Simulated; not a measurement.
**As started on an O site next to an O vacancy in monoclinic HfO2, 95 atoms, charge 0**

Computed with DFT, PBEsol, PAW, plane waves.

Command:

```sh
dft run in.yaml --threads 8 --pin off --max-ram 118750MiB --runs-dir r --events-out ev --progress --plain --backend cuda --devices 0, --max-vram 170GiB
```

The input less its lattice and atoms (starting moments on atoms near the defect: 1 μB in all):

```yaml
crystal:
  symmetry: { detect: false }
kpoints:
  mp_grid: { grid: [1, 1, 1], shift: [0.25, 0.25, 0.25] }
hamiltonian:
  xc: pbesol
magnetization:
  spin_polarized: true
scf:
  occupations: { method: fermi_dirac, width: 0.01 }
relax:
  f_tol: 0.03
  max_steps: 80
  escape_saddle: false
  adjacent_minimum: "off"
output:
  forces: true
  eigenvalues: true
  populations: true
```

Start:

```
Hf O As
1.0
    10.19203    0.00000   -0.02812
     0.00000   10.35305    0.00000
    -1.73065    0.00000   10.39827
Hf O As
32 62 1
Direct
  0.13951 0.02199 0.10295
  0.13764 0.02229 0.60175
  0.13698 0.52239 0.10289
  0.13937 0.52071 0.60657
  0.64076 0.02404 0.10128
  0.63829 0.01992 0.60289
  0.63689 0.52074 0.10707
  0.64097 0.52152 0.60438
  0.36098 0.26946 0.14984
  0.36417 0.26601 0.64809
  0.36303 0.77521 0.14433
  0.36093 0.76883 0.64187
  0.86329 0.27142 0.14778
  0.86362 0.27441 0.64533
  0.86406 0.76982 0.14585
  0.86346 0.77201 0.64938
  0.36237 0.48199 0.39417
  0.35962 0.47725 0.89681
  0.36295 0.97920 0.39382
  0.36093 0.97842 0.89281
  0.86439 0.47883 0.39452
  0.85976 0.47667 0.89517
  0.86174 0.98162 0.39693
  0.86273 0.97641 0.89720
  0.14208 0.22544 0.35191
  0.13646 0.23034 0.85009
  0.14216 0.73101 0.35730
  0.13714 0.72934 0.85648
  0.63839 0.23314 0.35862
  0.63480 0.22729 0.85361
  0.63632 0.72684 0.35290
  0.64214 0.72493 0.85661
  0.03190 0.16626 0.16710
  0.03388 0.16546 0.67008
  0.03378 0.66942 0.17208
  0.03348 0.66956 0.67058
  0.53794 0.16739 0.16832
  0.53384 0.16986 0.67075
  0.53644 0.66770 0.16812
  0.53689 0.66867 0.67438
  0.46805 0.41607 0.08157
  0.46508 0.91744 0.07623
  0.46537 0.92029 0.58053
  0.96701 0.42372 0.07929
  0.96681 0.41715 0.57760
  0.96270 0.91738 0.07639
  0.96149 0.91878 0.57962
  0.46519 0.33161 0.32971
  0.46485 0.32782 0.82708
  0.46265 0.83094 0.32736
  0.46436 0.83014 0.82684
  0.96398 0.33393 0.32797
  0.96513 0.32929 0.82703
  0.96633 0.83200 0.32897
  0.96316 0.83076 0.82598
  0.03151 0.08158 0.42159
  0.03167 0.08570 0.92024
  0.03468 0.58317 0.41958
  0.03457 0.57979 0.91904
  0.53663 0.08107 0.41638
  0.53424 0.08060 0.92304
  0.53356 0.57998 0.42458
  0.53364 0.58265 0.91922
  0.22603 0.37794 0.24031
  0.22054 0.38214 0.74393
  0.22652 0.87693 0.24011
  0.22637 0.87652 0.73983
  0.72463 0.37943 0.24063
  0.72579 0.38111 0.74362
  0.72808 0.87898 0.24251
  0.72403 0.88023 0.74005
  0.27550 0.12841 0.01067
  0.27482 0.13019 0.50726
  0.27559 0.62889 0.01133
  0.27724 0.63049 0.50921
  0.77629 0.12939 0.01224
  0.77792 0.12779 0.51055
  0.77432 0.62814 0.00800
  0.77395 0.63108 0.51009
  0.27590 0.11671 0.26328
  0.27795 0.12059 0.76082
  0.27885 0.61754 0.26227
  0.27728 0.61974 0.75985
  0.77177 0.11828 0.26100
  0.77359 0.12255 0.75822
  0.77262 0.62123 0.26232
  0.77780 0.61889 0.76048
  0.22223 0.37346 0.98895
  0.22372 0.87345 0.48685
  0.22290 0.87322 0.98697
  0.72265 0.36795 0.49096
  0.72437 0.37070 0.99167
  0.72044 0.87137 0.49234
  0.72152 0.86991 0.98998
  0.46463 0.41865 0.58073
```

Steps:

```tsv
step	energy less the first (eV)	largest force component (eV/Å)
start	0.000	9.438
1	-4.171	2.124
2	-5.944	0.852
3	-6.426	0.519
4	-6.736	0.626
5	-6.851	0.374
6	-6.885	0.072
7	-6.887	0.042
8	-6.888	0.024
```

End:

```xyz
95
Lattice="10.1920 0.0000 -0.0281 0.0000 10.3531 0.0000 -1.7307 0.0000 10.3983" Properties=species:S:1:pos:R:3 pbc="T T T"
Hf    1.2381    0.2084    1.0727
Hf    0.3123    0.1754    6.2639
Hf    1.2452    5.3934    1.0485
Hf    0.4549    5.3928    6.2693
Hf    6.3231    0.2148    1.0568
Hf    5.5060    0.2080    6.2662
Hf    6.3183    5.3977    1.0486
Hf    5.6227    5.4597    6.2574
Hf    3.4449    2.8213    1.4803
Hf    2.5228    2.4516    6.9242
Hf    3.4275    7.9635    1.4842
Hf    2.5982    8.0042    6.6704
Hf    8.5218    2.8168    1.4912
Hf    7.6840    2.8160    6.6980
Hf    8.5224    7.9696    1.4723
Hf    7.6929    7.9868    6.6966
Hf    3.0714    5.0436    3.9779
Hf    2.1794    4.9003    9.2080
Hf    3.0193   10.1401    4.0889
Hf    2.1417   10.0659    9.3391
Hf    8.1417    4.9661    4.0804
Hf    7.2247    4.9523    9.3003
Hf    8.0699   10.1459    4.0685
Hf    7.2325   10.1211    9.2941
Hf    0.7863    2.3380    3.6312
Hf   -0.1073    2.3693    8.9188
Hf    0.7782    7.5927    3.6398
Hf   -0.0551    7.5186    8.8658
Hf    5.8983    2.3898    3.6617
Hf    5.0476    2.3508    8.9111
Hf    5.9227    7.5670    3.6377
Hf    5.0397    7.5517    8.8364
O     0.0698    1.7396    1.7646
O    -0.8230    1.7173    6.9799
O     0.0674    6.9273    1.7394
O    -0.7760    6.9079    6.9391
O     5.1831    1.7733    1.7286
O     4.3535    1.7489    6.9852
O     5.1926    6.9661    1.7137
O     4.4909    7.1637    6.8469
O     4.5623    4.4021    0.8364
O     4.5769    9.5299    0.8528
O     3.6776    9.6245    6.0498
O     9.6920    4.3326    0.8062
O     8.8731    4.3243    5.9866
O     9.6865    9.5069    0.8138
O     8.7970    9.5173    5.9812
O     4.1711    3.4402    3.4078
O     3.1571    3.1108    8.9077
O     4.1518    8.5875    3.4335
O     3.2675    8.5241    8.6443
O     9.2699    3.4186    3.3918
O     8.3482    3.3934    8.6322
O     9.2156    8.5932    3.4076
O     8.4120    8.6069    8.5902
O    -0.3884    0.8303    4.3463
O    -1.2444    0.8169    9.5912
O    -0.3057    5.9717    4.3317
O    -1.2280    5.9961    9.5554
O     4.7434    0.8561    4.3539
O     3.9289    0.7084    9.5144
O     4.8344    5.9753    4.2884
O     3.9177    5.9497    9.4756
O     1.8510    3.9273    2.5208
O     0.8650    3.8100    7.6962
O     1.8726    9.1037    2.4761
O     1.0088    9.0558    7.6613
O     6.9697    3.9330    2.4737
O     6.0942    3.9376    7.6838
O     6.9518    9.1092    2.4635
O     6.1290    9.1211    7.6872
O     2.8001    1.3234    0.1150
O     1.8601    1.4166    5.2842
O     2.8226    6.4943    0.0568
O     1.8838    6.6904    5.1756
O     7.8972    1.3377    0.0860
O     7.0323    1.3556    5.2755
O     7.9003    6.5038    0.0595
O     7.1176    6.5657    5.2320
O     2.3761    1.2524    2.6956
O     1.3748    1.1122    7.9694
O     2.3700    6.4622    2.6291
O     1.4679    6.4552    7.8930
O     7.4571    1.2616    2.6755
O     6.6144    1.2469    7.8825
O     7.4739    6.4271    2.6550
O     6.6582    6.4305    7.8689
O     0.5550    3.8360   10.3028
O     1.4237    9.1068    5.0578
O     0.5642    8.9933   10.2901
O     6.5471    3.8694    5.0836
O     5.6570    3.8330   10.2885
O     6.5079    9.0356    5.0713
O     5.6672    8.9980   10.2743
As    3.2331    4.7280    6.4904
```

Self-consistency was reached.

Time: 15 s of wall time on one NVIDIA GB200 with 8 processor threads, on a host shared with other runs; peak host memory 2.3 GiB.

How much energy did the relaxation gain, and which atom moved most?

6.89 eV in 8 steps, from a start with small random displacements; atom 95 (As) moved 0.79 Å, the median atom 0.06 Å (drift of the whole cell removed).

The moment started at 1 μB and ended at 1.0 μB; no other spin state is shown. The one k point has no symmetry partners, which can distort the end along one axis.
